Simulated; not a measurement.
**BeI2: a single-point run**

The task is a single-point run on BeI2. The structure is shown as the input types it. The cell is built on a prototype (3R-MoS2 type) and needn't be the phase found in nature.

Method: density functional or hybrid calculation with the settings of its input, plane waves (as first typed).

3 further runs of the same task are left out: 1 for a known fault of the program, 2 that didn't finish.

## (1) The structure to begin with

It takes space group R3m (No. 160, trigonal). Conventional cell: a = 3.785 Å, b = 3.785 Å, c = 21.010 Å, α = 90.00°, β = 90.00°, γ = 120.00°. Be (site symmetry 3m) is surrounded by 6 I at 2.77 Å. I (site symmetry 3m) is surrounded by 3 Be at 2.77 Å.

Coordinates:

```
Be I
1.0
     1.89237    1.09256    7.00322
    -1.89237    1.09256    7.00322
     0.00000   -2.18513    7.00322
Be I
1 2
Cartesian
  0.0000 0.0000 0.0001
  0.0000 0.0000 8.7004
  0.0000 0.0000 5.3059
```

## (2) Running it

File input.yaml:

```yaml
crystal:
  lattice:
    - [1.8923738977, 1.0925625793, 7.0032198839]
    - [-1.8923738977, 1.0925625793, 7.0032198839]
    - [0.0, -2.1851251585, 7.0032198839]
  atoms:
    - { symbol: Be, position: [6.6448e-06, 6.6448e-06, 6.6448e-06] }
    - { symbol: I, position: [0.414111934, 0.414111934, 0.414111934] }
    - { symbol: I, position: [0.2525480878, 0.2525480878, 0.2525480878] }
kpoints:
  mp_grid: { grid: [6, 6, 6] }
hamiltonian:
  xc: pbe
scf:
  occupations: { method: fixed }
  n_extra_bands: 4
  max_iter: 63
output:
  forces: true
  stress: true
  eigenvalues: true
basis:
  ecutwfc: 40
```

On the command line:

```console
$ dft run input.yaml --threads 4 --pin off --max-ram 3686MiB --backend cpu --events-out ev --progress --plain --runs-dir out
```

**Question.** How will this run end, and is anything wrong with its input?

The program finished normally, with warnings (band overlap at count, cutoff below recommended, metallic iterate). It gives a pressure of -1483 GPa and a largest force of 15.6 eV/Å, which is large.

Look at the input: basis.ecutwfc is 40. With so few plane waves the basis is incomplete by a wide margin. The potentials' recommended cutoff is 420 eV.

The test: delete basis.ecutwfc (the default then holds).

Time and hardware: of two timed runs behind this (inputs of 3 atoms), the shorter needed 1.4 s of wall time and the longer 3.5 s, on 4 threads (processor not recorded). Of these: PBE single point, 3.5 s. The program was a development build.
